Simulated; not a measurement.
Input

```yaml
crystal:
  lattice:
    - [-1.816636494, 1.816636494, 1.816636494]
    - [1.816636494, -1.816636494, 1.816636494]
    - [1.816636494, 1.816636494, -1.816636494]
  atoms:
    - { symbol: Sn, position: [0.0, 0.0, 0.0] }
hamiltonian:
  xc: pbesol
  pseudopotentials:
    kind: paw
    paw:
      Sn: "pseudopotentials/Sn.paw"
basis:
  ecutwfc: 420
  fft_grid_basis: typed
kpoints:
  mp_grid: { grid: [13, 13, 13], shift: [0, 0, 0] }
magnetization:
  spin_polarized: false
scf:
  occupations: { method: fermi_dirac, width: 0.1 }
  lower_state_search: "off"
output:
  stress: true
  write_density: true
  write_potential: true
  elf: true
  volumetric_format: npy
```

Output

```
Warning: the record states the generating functional pbe (its physics header spells it `PBE`), which answers neither for hamiltonian.xc's functional nor for the pbesol family's — results may be inconsistent (PPs are generated against a specific XC)
Engine: dft, aarch64-unknown-linux-gnu
Pseudopotentials: kind: paw
Pseudopotential: Sn, paw, valence charge 14, recommended cutoff 420 eV (normal) 
Functional definition: PBEsol
  exchange = pbesol_x
  correlation = pbesol_c
Crystal: 1 atoms, lattice volume = 23.981 Å³
Basis set: ecut = 420 eV, 459 PW (Γ)
Bands: 11, of which v1, the nominal top of the filled ones, is band 7 counted from 1 (6 counted from 0)
Symmetry: 48 space group operations
Space group: Im-3m (ITA 229), of the structure as read, at distance tolerance 2.9e-5 Å
k-points: 84 of 2197
Non-local potential: Sn, projectors of the file, l = 0: 2, l = 1: 2, l = 2: 2, l = 3: 2
PAW form: soft (Blöchl's): semilocal exchange-correlation on the pseudo side does not see the compensation charge
PAW frozen core: Sn, regenerated for the run's functional, and the local potential with it (the file was generated under x = pbe(κ = 0.804, μ = 0.2195149727645171), c = pbe(β = 0.06672455060314922))
PAW one-centre angular grid: Sn, 590 points (default); XC on 64 Gauss nodes
Initial density: superposition of atomic densities (neutral atoms: chi_scale 0, normalization atom), corrected by the library's trained network
Initial wavefunctions: pseudopotential atomic-orbital guess
Functional: x = pbesol(κ = 0.804, μ = 0.12345679012345678), c = pbesol(β = 0.046)
SCF iter   1: F=—  HF=-5949.723344 eV  |F-HF|=—  |Δ(HF+E_count)|=         —  Δρ=2.70e-3  dr2=9.83e-4  ethr=1.77e-3  ⟨swp⟩=5.0  Hψ=5434  notcnv=0
SCF iter   2: F=—  HF=-5949.722341 eV  |F-HF|=—  |Δ(HF+E_count)|=   1.00e-3  Δρ=1.40e-3  dr2=2.73e-4  ethr=7.02e-6  ⟨swp⟩=1.7  Hψ=1661  notcnv=0
SCF iter   3: F=—  HF=-5949.722232 eV  |F-HF|=—  |Δ(HF+E_count)|=   1.09e-4  Δρ=2.02e-4  dr2=5.39e-6  ethr=1.95e-6  ⟨swp⟩=2.0  Hψ=1502  notcnv=0
SCF iter   4: F=—  HF=-5949.722229 eV  |F-HF|=—  |Δ(HF+E_count)|=   2.82e-6  Δρ=2.18e-4  dr2=7.39e-6  ethr=3.85e-8  ⟨swp⟩=2.0  Hψ=1508  notcnv=0
SCF iter   5: F=—  HF=-5949.722225 eV  |F-HF|=—  |Δ(HF+E_count)|=   3.79e-6  Δρ=1.17e-4  dr2=2.19e-6  ethr=3.85e-8  ⟨swp⟩=2.7  Hψ=1590  notcnv=0
SCF iter   6: F=—  HF=-5949.722224 eV  |F-HF|=—  |Δ(HF+E_count)|=   1.48e-6  Δρ=3.42e-5  dr2=1.96e-7  ethr=1.56e-8  ⟨swp⟩=2.2  Hψ=1413  notcnv=0
SCF iter   7: F=-5949.722224 eV  HF=-5949.722224 eV  |F-HF|=1.25e-8  |Δ(HF+E_count)|=   1.39e-7  Δρ=7.13e-6  dr2=8.60e-9  ethr=7.14e-10  ⟨swp⟩=8.6  Hψ=6235  notcnv=0
SCF 1 converged in 7 iterations: F = -5949.722224 eV  dr2 = 8.60e-9
SCF converged after 7 iterations
Free energy (F): -5949.722224 eV
Harris-Foulkes:  -5949.722224 eV  (|F-HF|=1.25e-8)
Internal energy: -5949.701124 eV  (E = F + TS)
E sigma→0 (E₀):  -5949.711674 eV
Entropy (-TS):   -0.021100 eV (-21.100 meV/atom)
Fermi energy:    12.653069 eV
--- Per-component energies (eV) ---
  E_band       = -56.601369
  E_kinetic    = 188.290642
  E_local      = -736.338548  (includes V_loc(G=0)·N_el)
  E_nonlocal   = -30.685260
  E_hartree    = 486.681792
  E_xc         = -380.513782
  E_vxc        = -98.452753  (∫ρ·V_xc dr)
  E_paw        = -4063.940503  (= ΣΔE_a)
  E_vpaw       = -352.783088  (= ΣTr[D̂ρ^β])
  E_aug_tail   = -0.000000  (compensation charges beyond the density's cutoff)
  E_ewald      = -1413.480303
  E_core_change = 0.284840  (= ΣΔE_core)
  E_smearing   = -0.021100  (= −TS)
  E_closure    = 0.000000  (closes the sum)
  Σ components = -5949.722224   (vs F -5949.722224, Δ=0.00e0)
--- Stress (GPa, compression-positive) ---
        6.006334      -0.000000      -0.000000
       -0.000000       6.006334      -0.000000
        0.000000      -0.000000       6.006334
  P = ⅓ Tr σ = 6.0063 GPa (60.063 kbar)
--- Band table (eV; the first three rows and the last of 84) ---
  k-point 0: bands = ["-8.9025", "-8.9025", "-8.9025", "-8.6997", "-8.6997", "0.5967", "21.8548", "21.8548", "21.8548", "25.0106", "25.0106"]
  k-point 1: bands = ["-8.9065", "-8.8972", "-8.8844", "-8.7042", "-8.7001", "0.7400", "20.5430", "21.2214", "21.6023", "23.9622", "24.2792"]
  k-point 2: bands = ["-8.9178", "-8.8844", "-8.8339", "-8.7154", "-8.7013", "1.1714", "17.9038", "20.0031", "20.9167", "23.0651", "23.3321"]
  k-point 83: bands = ["-8.9417", "-8.9379", "-8.6128", "-8.6128", "-8.6111", "10.2177", "12.1185", "12.1185", "12.4105", "16.5287", "17.0117"]
```

Timing: the PBEsol equation of state behind this took 1.3 s of wall time on 2 threads of Arm Neoverse V1. The host was shared, and the program was a development build.
